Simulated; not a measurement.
input.yaml

```yaml
crystal:
  lattice:
    - [3.0241921748, 0.0, 0.0]
    - [-1.5120960874, 2.6190272492, 0.0]
    - [0.0, 0.0, 5.367587729]
  atoms:
    - { symbol: Ta, position: [0.3333333333, 0.6666666667, 0.25] }
    - { symbol: Ta, position: [0.6666666667, 0.3333333333, 0.75] }
hamiltonian:
  xc: revpbe
  pseudopotentials:
    kind: paw
    paw:
      Ta: "pseudopotentials/Ta.paw"
basis:
  ecutwfc: 420
  fft_grid_basis: typed
kpoints:
  mp_grid: { grid: [14, 14, 7], shift: [0, 0, 0] }
magnetization:
  spin_polarized: false
scf:
  occupations: { method: fermi_dirac, width: 0.1 }
  lower_state_search: "off"
output:
  stress: true
```

Terminal output

```
Engine: dft, x86_64-unknown-linux-gnu
Pseudopotentials: kind: paw
Pseudopotential: Ta, paw, valence charge 13, recommended cutoff 420 eV (normal) 
Functional definition: revPBE
  parameter kappa = 1.245
  parameter beta = 0.06672455060314922
  exchange = pbe_x(kappa = kappa, mu = beta*pi^2/3)
  correlation = pbe_c(beta = beta)
Crystal: 2 atoms, lattice volume = 42.514 Å³
Basis set: ecut = 420 eV, 821 PW (Γ)
Bands: 17, of which v1, the nominal top of the filled ones, is band 13 counted from 1 (12 counted from 0)
Symmetry: 24 space group operations
Space group: P63/mmc (ITA 194), of the structure as read, at distance tolerance 3.5e-5 Å
k-points: 96 of 1372
Non-local potential: Ta, projectors of the file, l = 0: 3, l = 1: 2, l = 2: 2, l = 3: 1
PAW form: soft (Blöchl's): semilocal exchange-correlation on the pseudo side does not see the compensation charge
PAW frozen core: Ta, regenerated for the run's functional, and the local potential with it (the file was generated under x = pbe(κ = 0.804, μ = 0.2195149727645171), c = pbe(β = 0.06672455060314922))
PAW one-centre angular grid: Ta, 590 points (default); XC on 64 Gauss nodes
Initial density: superposition of atomic densities (neutral atoms: chi_scale 0, normalization atom), corrected by the library's trained network
Initial wavefunctions: pseudopotential atomic-orbital guess
Functional: x = revpbe(κ = 1.245, μ = 0.2195149727645171), c = pbe(β = 0.06672455060314922)
SCF iter   1: F=—  HF=-19881.609277 eV  |F-HF|=—  |Δ(HF+E_count)|=         —  Δρ=5.25e-3  dr2=6.46e-3  ethr=1.77e-3  ⟨swp⟩=4.9  Hψ=7346  notcnv=0
SCF iter   2: F=—  HF=-19881.609862 eV  |F-HF|=—  |Δ(HF+E_count)|=   5.85e-4  Δρ=3.21e-3  dr2=2.80e-3  ethr=2.48e-5  ⟨swp⟩=1.5  Hψ=2578  notcnv=0
SCF iter   3: F=—  HF=-19881.609755 eV  |F-HF|=—  |Δ(HF+E_count)|=   1.07e-4  Δρ=4.18e-4  dr2=3.79e-5  ethr=1.08e-5  ⟨swp⟩=2.0  Hψ=2081  notcnv=0
SCF iter   4: F=—  HF=-19881.609756 eV  |F-HF|=—  |Δ(HF+E_count)|=   1.56e-6  Δρ=8.94e-5  dr2=3.03e-6  ethr=1.46e-7  ⟨swp⟩=2.5  Hψ=2811  notcnv=0
SCF iter   5: F=—  HF=-19881.609756 eV  |F-HF|=—  |Δ(HF+E_count)|=   2.47e-7  Δρ=2.53e-5  dr2=1.43e-7  ethr=1.17e-8  ⟨swp⟩=1.9  Hψ=2007  notcnv=0
SCF iter   6: F=-19881.609756 eV  HF=-19881.609756 eV  |F-HF|=1.32e-9  |Δ(HF+E_count)|=   8.72e-9  Δρ=4.37e-6  dr2=5.52e-9  ethr=3.85e-10  ⟨swp⟩=4.0  Hψ=5077  notcnv=0
SCF 1 converged in 6 iterations: F = -19881.609756 eV  dr2 = 5.52e-9
SCF converged after 6 iterations
Free energy (F): -19881.609756 eV
Harris-Foulkes:  -19881.609756 eV  (|F-HF|=1.32e-9)
Internal energy: -19881.509085 eV  (E = F + TS)
E sigma→0 (E₀):  -19881.559420 eV
Entropy (-TS):   -0.100671 eV (-50.336 meV/atom)
Fermi energy:    15.835339 eV
--- Per-component energies (eV) ---
  E_band       = -292.853682
  E_kinetic    = 722.277497
  E_local      = -1288.829309  (includes V_loc(G=0)·N_el)
  E_nonlocal   = 25.613479
  E_hartree    = 436.699536
  E_xc         = -433.634198
  E_vxc        = -402.847760  (∫ρ·V_xc dr)
  E_paw        = -16808.983371  (= ΣΔE_a)
  E_vpaw       = -222.464840  (= ΣTr[D̂ρ^β])
  E_aug_tail   = 0.000301  (compensation charges beyond the density's cutoff)
  E_ewald      = -2534.614478
  E_core_change = -0.038542  (= ΣΔE_core)
  E_smearing   = -0.100671  (= −TS)
  E_closure    = 0.000000  (closes the sum)
  Σ components = -19881.609756   (vs F -19881.609756, Δ=0.00e0)
--- Stress (GPa, compression-positive) ---
      -16.956819       0.000000       0.000000
        0.000000     -16.956819       0.000000
        0.000000       0.000000     -15.714340
  P = ⅓ Tr σ = -16.5427 GPa (-165.427 kbar)
```

Timing: the revPBE equation of state behind this (2 atoms in its input) needed 1 s (wall time) on 2 threads (processor not recorded). The program was a development build.
